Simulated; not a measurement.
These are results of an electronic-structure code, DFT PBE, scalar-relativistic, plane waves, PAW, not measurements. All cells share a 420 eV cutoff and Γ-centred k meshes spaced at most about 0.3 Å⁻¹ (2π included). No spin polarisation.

All energies are static (0 K, no zero-point motion).

Two relaxed structures of Mg3CdSe4:

A. Space group Pmn2_1 (No. 31), orthorhombic, a = 8.568 Å, b = 7.419 Å, c = 6.947 Å. Mg on a site of symmetry 1 has 4 Se at 2.59–2.60 Å; Mg on a site of symmetry m is surrounded by 4 Se at 2.59–2.60 Å; Cd has 4 Se at 2.68–2.69 Å; Se on a site of symmetry m has 3 Mg at 2.59–2.60 Å and 1 Cd at 2.69 Å; around Se on a second site of symmetry m lie 3 Mg at 2.60 Å and 1 Cd at 2.68 Å; 1 more site not described.

B. Space group P4/mmm (No. 123), tetragonal, a = 3.940 Å, c = 11.169 Å. Mg on a site of symmetry 4mm has 6 Se at 2.75–2.83 Å; Mg on a site of symmetry 4/mmm has 6 Se at 2.73–2.79 Å; Cd has 6 Se at 2.79–2.86 Å; Se on a site of symmetry 4mm has 5 Mg at 2.73–2.79 Å and 1 Cd at 2.86 Å; Se on a site of symmetry 4/mmm has 6 Mg at 2.75–2.79 Å; 1 more site not described.

Problem. Which would you expect to be lower, and how large is the difference?

Solution. A is lower, by 62 meV/atom. A has Mg and Cd ordered on wurtzite sites, space group Pmn2_1 (No. 31), 27.6 Å³/atom and a gap of 2.03 eV on its mesh; B has Mg and Cd ordered on rock salt sites, space group P4/mmm (No. 123), 21.7 Å³/atom and a gap of 0.39 eV. Counting Se atoms around Cd and Mg (those within 1.25 times the shortest such distance or 1.15 times the sum of covalent radii, 1.27 where that leaves under three), A has Mg 4, Cd 4 and B has Mg 6, Cd 6. The lower one is the more open, so pressure narrows the difference. Both come from invented guesses. Shaken at random and relaxed again, B came back. Checks on B: no imaginary mode on a 2×2×1 q mesh.

Kohn–Sham gaps at this level usually fall short of measured ones. Cells without such a test can be saddle points.
